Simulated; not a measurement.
## A plane-wave run on TePbI

Input file of the program:

```yaml
crystal:
  lattice:
    - [4.355244, 0.0, 0.0]
    - [-2.177622, 3.771755, 0.0]
    - [0.0, 0.0, 6.849538]
  atoms:
    - { symbol: Te, position: [0.6667, 0.3333, 0.4227] }
    - { symbol: I, position: [0.3333, 0.6667, 0.7214] }
    - { symbol: Pb, position: [0.0, 0.0, 0.0] }
  symmetry: { tolerance: 0.0003 }
kpoints:
  mp_grid: { grid: [7, 7, 4], shift: [0, 0, 0] }
  band_path:
    path:
      - [0.0, 0.0, 0.0]
      - [0.5, 2.0e-07, 0.0]
      - [0.33333333, 0.33333354, 0.0]
      - [0.0, 0.0, 0.0]
      - [0.0, 0.0, 0.5]
      - [0.5, 2.0e-07, 0.5]
      - [0.33333333, 0.33333354, 0.5]
      - [0.0, 0.0, 0.5]
      - [0.5, 2.0e-07, 0.5]
      - [0.5, 2.0e-07, 0.0]
      - [0.33333333, 0.33333354, 0.5]
    npoints: 6
magnetization:
  spin_polarized: false
scf:
  occupations: { method: cold, width: 0.0197 }
  lower_state_search: "off"
  max_iter: 200
hamiltonian:
  pseudopotentials: { kind: paw }
  xc: pbe
basis:
  ecutwfc: 420
  fft_grid_basis: typed
output:
  forces: true
  stress: true
  eigenvalues: true
  bader: true
  populations: true
  elf: true
  write_potential: true
  volumetric_format: npy
  dos:
    e_range: [-12, 8]
    de: 0.05
    projected: { site_lists: { I: [I], Pb: [Pb], Te: [Te] } }
checkpoint:
  read: saved_state
```

The run starts from an earlier solution of this cell. 

Output (shortened):

```
Warning: the atoms were moved onto the symmetric positions of the space group found under crystal.symmetry.tolerance 3.0e-4 (fractional; no operation is sought that the atoms, as they stand in a round, miss by more than twice it, and no atom is moved by as much as it), and the run uses the moved positions.
Pseudopotentials: kind: paw
Pseudopotential: Te, paw, valence charge 16, recommended cutoff 420 eV (normal), Te.paw
Pseudopotential: I, paw, valence charge 17, recommended cutoff 420 eV (normal), I.paw
Pseudopotential: Pb, paw, valence charge 14, recommended cutoff 420 eV (normal), Pb.paw
Functional definition: PBE
  exchange = pbe_x(kappa = kappa, mu = beta*pi^2/3)
  correlation = pbe_c(beta = beta)
Crystal: 3 atoms, lattice volume = 112.517 Å³
Basis set: ecut = 420 eV, 2213 PW (Γ), exchange–correlation on 60×60×96 points (8 copies of the dense FFT grid, shifted against one another)
Bands: 29, of which v1, the nominal top of the filled ones, is band 24 counted from 1 (23 counted from 0)
Symmetry: 6 space group operations
Space group: P3m1 (ITA 156), of the structure as read, at distance tolerance 1.4e-3 Å
k-points: 28 of 196 (time reversal used)
Initial density: read from a saved state, or passed on in memory by an earlier SCF of this step, an earlier step, the calling program or the single point that the run made first
Functional: x = pbe(κ = 0.804, μ = 0.2195), c = pbe(β = 0.0667)
SCF iter   1: F=—  Δρ=9.03e-4  dr2=1.40e-3
SCF iter   2: F=—  S|Δr|=    0.00e0  Δρ=4.87e-4  dr2=3.19e-4
SCF iter   3: F=—  S|Δr|=    0.00e0  Δρ=1.89e-4  dr2=7.71e-5
SCF iter   4: F=—  S|Δr|=    0.00e0  Δρ=1.09e-4  dr2=3.78e-5
SCF iter   5: F=—  S|Δr|=    0.00e0  Δρ=5.14e-5  dr2=1.44e-5
SCF iter   6: F=—  S|Δr|=    0.00e0  Δρ=3.14e-5  dr2=4.12e-6
SCF iter   7: F=—  S|Δr|=    0.00e0  Δρ=1.28e-5  dr2=4.54e-7
SCF iter   8: F=-26398.5506 eV  S|Δr|=    0.00e0  Δρ=5.08e-6  dr2=6.11e-8
Free energy (F): -26398.5506 eV
Harris-Foulkes:  -26398.5506 eV  (|F-HF|=3.25e-8)
Internal energy: -26398.5502 eV  (E = F + TS)
E sigma→0 (E₀):  -26398.5505 eV
Entropy (-TS):   -0.0004 eV (-0.120 meV/atom)
Fermi energy:    7.5787 eV
--- Forces (eV/Å), atoms counted from 1 ---
  atom   1  Te     0.0000     0.0000    -2.1694
  atom   2  I      0.0000     0.0000     0.8075
  atom   3  Pb     0.0000     0.0000     1.3620
--- Stress (GPa, compression-positive) ---
        1.6521       0.0000       0.0000
        0.0000       1.6521       0.0000
        0.0000       0.0000       1.6218
  P = ⅓ Tr σ = 1.6420 GPa (16.420 kbar)
--- Löwdin populations: 3 sites ---
  site symbol       q [e]
     0     Te     16.2377
     1      I     16.8075
     2     Pb     13.8420
  spilling = 0.0024 (of n_electrons = 47.0000)
```

Total energies depend on the potentials used, so only differences within one code and one set of settings carry meaning.

Origin: a known structure type with other elements, at an estimated volume, so it need not be a known compound. Caveats: many states at the Fermi level without spin polarisation, so a magnetic state may lie lower; atoms or cell far from equilibrium.

Cost: the run behind this (3 atoms in its input) took 37 s of wall time on one thread (processor not recorded). The program was a development build.
